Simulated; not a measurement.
The calculation used an electronic-structure code, DFT PBE, scalar-relativistic, plane waves, PAW. All cells share a 420 eV cutoff and Γ-centred k meshes spaced at most about 0.3 Å⁻¹ (about 0.25 or finer for metals, 2π included). No spin polarisation.

These are static total energies at zero pressure.

Question: Which of these relaxed structures of SiIr3Ru is the lowest in energy?
A.

```xyz
5
Lattice="4.0362 0.0000 0.0000 -2.0181 3.4955 0.0000 0.0000 0.0000 5.5008" Properties=species:S:1:pos:R:3 pbc="T T T"
Si    0.0000    0.0000    2.7504
Ru    0.0000    2.3303    0.0000
Ir    2.0181    1.1652    4.2203
Ir    2.0181    1.1652    1.2805
Ir    0.0000    2.3303    2.7504
```

B.

```xyz
5
Lattice="3.8037 0.0000 0.0000 0.0000 3.8037 0.0000 0.0000 0.0000 5.7841" Properties=species:S:1:pos:R:3 pbc="T T T"
Si    0.0000    0.0000    2.9587
Ru    1.9019    1.9019    0.5720
Ir    1.9019    0.0000    4.5447
Ir    0.0000    1.9019    4.5447
Ir    0.0000    0.0000    0.6625
```

Answer: B. The other, A, lies 14 meV/atom higher. Forms: B P4mm; A P-6m2. Counting Ir or Ru atoms around Si (for each partner element, those within 1.25 times its shortest distance or 1.15 times the sum of covalent radii, where it is the nearest in units of that sum or under 1.3; a plus sign parts groups by distance over the sum of covalent radii): B has Si 5; A has Si 3+6. Both come from invented guesses. Even the lowest of the cells shown lies +0.12 eV/atom against the elements.

The k mesh leaves some 4 meV/atom of noise in the energy of each metallic cell. These runs have no spin–orbit coupling, which can matter for Ir. Cells relaxed within their symmetry can be saddle points. Some structure types and database cells were kept out of the candidates from the start, so a known form may be missing.
